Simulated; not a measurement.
ZnCdSe2 as one 4-atom ordering (P3m1) on the wurtzite lattice, relaxed with r2SCAN: 12 runs in a PAW code, each a construction of maximally localised Wannier functions. The symmetry is P3m1 (No. 156, trigonal); conventional cell a = 4.154 Å, c = 6.882 Å, 25.72 Å³ an atom. Around Zn lie 4 Se at 2.45–2.51 Å; around Cd lie 4 Se at 2.61–2.65 Å; around Se lie 1 Zn at 2.45 Å and 3 Cd at 2.61 Å; around Se lie 3 Zn at 2.51 Å and 1 Cd at 2.65 Å. Note: simulated data, non-magnetic, for a generated structure that need not be the stable one.

```
CELL_PARAMETERS angstrom
4.15434 0.00000 0.00000
-2.07717 3.59777 0.00000
0.00000 0.00000 6.88218
ATOMIC_POSITIONS crystal
Zn 0.33333 0.66667 0.99887
Cd 0.66667 0.33333 0.50586
Se 0.33333 0.66667 0.35492
Se 0.66667 0.33333 0.89034
```

Windows count from the top of the filled bands; a dash means that no such window was set (without an outer window there is no disentanglement). Rows marked drawn have settings drawn at random (some not listed).

```json
{"functional": "PBE", "SCF mesh": "6×6×4", "trial orbitals": "Se p", "functions": "6", "mesh": "6×6×4", "window (eV)": "–", "frozen (eV)": "–", "settings": "chosen", "Ω total (Å²)": "18.45", "Ω invariant (Å²)": "17.93", "largest spread (Å²)": "3.20", "least projectability": "0.75", "interpolation miss of the model's filled bands (eV, to the nearest computed level)": "0.109"}
{"functional": "PBE", "SCF mesh": "6×6×4", "trial orbitals": "Cd d, Zn d, Se p", "functions": "16", "mesh": "6×6×4", "window (eV)": "–", "frozen (eV)": "–", "settings": "chosen", "Ω total (Å²)": "20.46", "Ω invariant (Å²)": "19.61", "largest spread (Å²)": "2.61", "least projectability": "0.79", "interpolation miss of the model's filled bands (eV, to the nearest computed level)": "0.113"}
{"functional": "PBE", "SCF mesh": "6×6×4", "trial orbitals": "Cd d, Zn d", "functions": "10", "mesh": "6×6×4", "window (eV)": "–", "frozen (eV)": "–", "settings": "chosen", "Ω total (Å²)": "8.27", "Ω invariant (Å²)": "8.17", "largest spread (Å²)": "1.15", "least projectability": "0.85", "interpolation miss of the model's filled bands (eV, to the nearest computed level)": "0.006"}
{"functional": "r2SCAN", "SCF mesh": "6×6×4", "trial orbitals": "Se s, Se p", "functions": "8", "mesh": "6×6×4", "window (eV)": "–", "frozen (eV)": "–", "settings": "chosen", "Ω total (Å²)": "17.43", "Ω invariant (Å²)": "16.61", "largest spread (Å²)": "2.34", "least projectability": "0.80", "interpolation miss of the model's filled bands (eV, to the nearest computed level)": "0.073"}
{"functional": "r2SCAN", "SCF mesh": "6×6×4", "trial orbitals": "Cd d, Zn d, Se p", "functions": "16", "mesh": "6×6×4", "window (eV)": "–", "frozen (eV)": "–", "settings": "chosen", "Ω total (Å²)": "19.83", "Ω invariant (Å²)": "19.08", "largest spread (Å²)": "2.51", "least projectability": "0.82", "interpolation miss of the model's filled bands (eV, to the nearest computed level)": "0.076"}
{"functional": "r2SCAN", "SCF mesh": "6×6×4", "trial orbitals": "Se p", "functions": "6", "mesh": "6×6×4", "window (eV)": "–", "frozen (eV)": "–", "settings": "chosen", "Ω total (Å²)": "17.82", "Ω invariant (Å²)": "17.38", "largest spread (Å²)": "3.09", "least projectability": "0.77", "interpolation miss of the model's filled bands (eV, to the nearest computed level)": "0.074"}
{"functional": "HSE06", "SCF mesh": "6×6×4", "trial orbitals": "Cd d, Zn d, Se p", "functions": "16", "mesh": "6×6×4", "window (eV)": "–", "frozen (eV)": "–", "settings": "chosen", "Ω total (Å²)": "19.62", "Ω invariant (Å²)": "18.89", "largest spread (Å²)": "2.46", "least projectability": "0.82", "interpolation miss of the model's filled bands (eV, to the nearest computed level)": "–"}
{"functional": "PBE", "SCF mesh": "6×6×4", "trial orbitals": "Se p (plain search)", "functions": "6", "mesh": "6×6×4", "window (eV)": "–", "frozen (eV)": "–", "settings": "drawn", "Ω total (Å²)": "18.45", "Ω invariant (Å²)": "17.93", "largest spread (Å²)": "3.21", "least projectability": "0.75", "interpolation miss of the model's filled bands (eV, to the nearest computed level)": "0.113"}
```

Q: Estimate from these rows what the further settings give.
```json
{"functional": "PBE", "SCF mesh": "6×6×4", "trial orbitals": "Se s, Se p", "functions": "8", "mesh": "6×6×4", "window (eV)": "–", "frozen (eV)": "–", "settings": "chosen"}
{"functional": "HSE06", "SCF mesh": "6×6×4", "trial orbitals": "Se s, Se p", "functions": "8", "mesh": "6×6×4", "window (eV)": "–", "frozen (eV)": "–", "settings": "chosen"}
{"functional": "PBE", "SCF mesh": "6×6×4", "trial orbitals": "Se s, Se p", "functions": "8", "mesh": "6×6×2", "window (eV)": "–", "frozen (eV)": "–", "settings": "chosen"}
{"functional": "PBE", "SCF mesh": "6×6×4", "trial orbitals": "Cd d, Zn d", "functions": "10", "mesh": "2×2×2", "window (eV)": "–", "frozen (eV)": "–", "settings": "drawn"}
```

A:

| functional | SCF mesh | trial orbitals | functions | mesh | window (eV) | frozen (eV) | settings | Ω total (Å²) | Ω invariant (Å²) | largest spread (Å²) | least projectability | interpolation miss of the model's filled bands (eV, to the nearest computed level) |
| --- | --- | --- | --- | --- | --- | --- | --- | --- | --- | --- | --- | --- |
| PBE | 6×6×4 | Se s, Se p | 8 | 6×6×4 | – | – | chosen | 17.98 | 17.17 | 2.41 | 0.78 | 0.109 |
| HSE06 | 6×6×4 | Se s, Se p | 8 | 6×6×4 | – | – | chosen | 16.36 | 15.51 | 2.19 | 0.81 | – |
| PBE | 6×6×4 | Se s, Se p | 8 | 6×6×2 | – | – | chosen | 17.18 | 16.24 | 2.22 | 0.79 | 0.295 |
| PBE | 6×6×4 | Cd d, Zn d | 10 | 2×2×2 | – | – | drawn | 6.60 | 6.52 | 0.94 | 0.86 | 0.093 |

A dash in the last column means that the miss wasn't evaluated.

For Se s, Se p with PBE the spread goes 17.18 Å² (6×6×2), 17.98 Å² (6×6×4): finite differences on a coarse mesh understate it.

The runs are scalar-relativistic, without spin-orbit coupling.

Time and hardware: 12 timed runs behind this (inputs of 4 atoms) took 7.4 s to 7 min of wall time each (median 11 s), on 4 threads of Arm Neoverse V1. Launch command: `dft run input.yaml --threads 4 --pin off --max-ram 3686MiB --backend cpu --events-out ev --progress --plain --runs-dir out`. The hosts were shared, so the times are rough. The program was a development build.
